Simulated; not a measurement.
Theory: DFT PBE, scalar-relativistic, plane waves, PAW, and for the lanthanide a 4f-in-core norm-conserving potential. All cells share a 630 eV cutoff and Γ-centred k meshes spaced at most about 0.3 Å⁻¹ (about 0.25 or finer for metals, 2π included). No spin polarisation.

Temperature and zero-point effects are left out.

Two relaxed structures of Dy3Hf:

A.

Space group P6_3/mmc (No. 194). a = 6.989 Å, b = 6.989 Å, c = 5.412 Å, α = 90.00°, β = 90.00°, γ = 120.00°
```tsv
atom	site	symmetry	x	y	z
Dy	6h	mm2	0.8269	0.6538	0.2500
Hf	2c	-6m2	0.3333	0.6667	0.2500
```

B.

Space group Pm-3m (No. 221). a = 4.823 Å, b = 4.823 Å, c = 4.823 Å, α = 90.00°, β = 90.00°, γ = 90.00°
| atom | site | symmetry | x | y | z |
| --- | --- | --- | --- | --- | --- |
| Dy | 3c | 4/mm.m | 0.0000 | 0.5000 | 0.5000 |
| Hf | 1a | m-3m | 0.0000 | 0.0000 | 0.0000 |

Question: Which is lower in energy, and by how much?

Answer: A is lower, by 26 meV/atom. A has the Ni3Sn (D0_19) type, space group P6_3/mmc (No. 194), 28.6 Å³/atom and no gap on its mesh; B has the Cu3Au (L1_2) type, space group Pm-3m (No. 221), 28.0 Å³/atom and no gap. Counting all near atoms (those within 1.25 times the shortest distance at each site), A and B both have Dy 12, Hf 12. Even the lower one lies +0.10 eV/atom against the reference forms of the elements (uncorrected), so neither is stable at this level. Both come from invented guesses.

For metals, differences of a few meV/atom aren't resolved. Spin–orbit coupling, which can matter for Hf, is left out. Cells relaxed within their symmetry can be saddle points.

The lanthanide is trivalent by construction, without f bands, f moments or other valences.
